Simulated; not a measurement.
**Zn started in the widest void in chalcopyrite ZnSiP2, 65 atoms, charge +2**

All numbers come from an electronic-structure code (PAW, plane waves, no spin–orbit coupling) at the single k point (¼, ¼, ¼) without its symmetry partners. The atoms were relaxed with PBEsol in a fixed cell; other functionals are single points on those atoms unless said otherwise. The valence top and gap of the host come from the perfect supercell at Γ, which can miss a band edge that doesn't fold there, PBEsol gap 1.13 eV, HSE06 gap 1.97 eV, r²SCAN gap 1.50 eV. The charge correction uses an assumed dielectric constant of 11.

Cell: a = 10.705 Å, b = 10.705 Å, c = 10.445 Å, α = 90.00°, β = 90.00°, γ = 90.00°.

Nearest atoms after relaxation, from the placed atom (for vacancies from the middle of the vacant sites): P at 2.36 Å, P at 2.36 Å, P at 2.37 Å, P at 2.39 Å, Zn at 2.56 Å, Zn at 2.73 Å, Zn at 2.78 Å, Si at 2.79 Å.

Chemical potentials μ are those of reference phases of the elements at zero temperature by the same functional (the usual solids, diamond for C, grey Sn, and the molecules H2, N2, O2, F2, Cl2, Br2 and S8).

| functional | E(defect) − E(host) − Σ nμ + q·E_VBM (eV) | monopole (eV) | alignment (eV) | formation energy at E_F = VBM (eV) | moment (μB) | wall time, shared host |
| --- | --- | --- | --- | --- | --- | --- |
| PBEsol | 0.37 | 0.70 | 0.07 | 1.14 | 0 (no spin) | 5.9 s on NVIDIA GB200 (relaxation) |
| HSE06 | -0.28 | 0.70 | 0.09 | 0.51 | 0 (no spin) | 18 s on NVIDIA GB200 |
| r²SCAN | 0.37 | 0.70 | 0.09 | 1.16 | 0 (no spin) | 4.4 s on NVIDIA GB200 |

HSE06 one-electron levels near the gap (the ten most localised at most), from the host's valence top, not corrected for the charge's images:

| level (eV) | spin | filling | atoms sharing it | element of the atom with most weight |
| --- | --- | --- | --- | --- |
| -0.24 | both | 2.00 | 54.8 | spread |
| -0.14 | both | 2.00 | 50.7 | spread |
| 2.09 | both | 0.00 | 24.7 | spread |

r²SCAN one-electron levels near the gap (the ten most localised at most), from the host's valence top, not corrected for the charge's images:

```tsv
level (eV)	spin	filling	atoms sharing it	element of the atom with most weight
-0.25	both	2.00	55.4	spread
-0.15	both	2.00	51.2	spread
1.55	both	0.00	23.8	spread
```

All elements are taken at their own reference at once; growth conditions shift these energies, within the limits that competing phases set.

One k point and a cell of this size can leave errors of several tenths of an eV in such numbers.
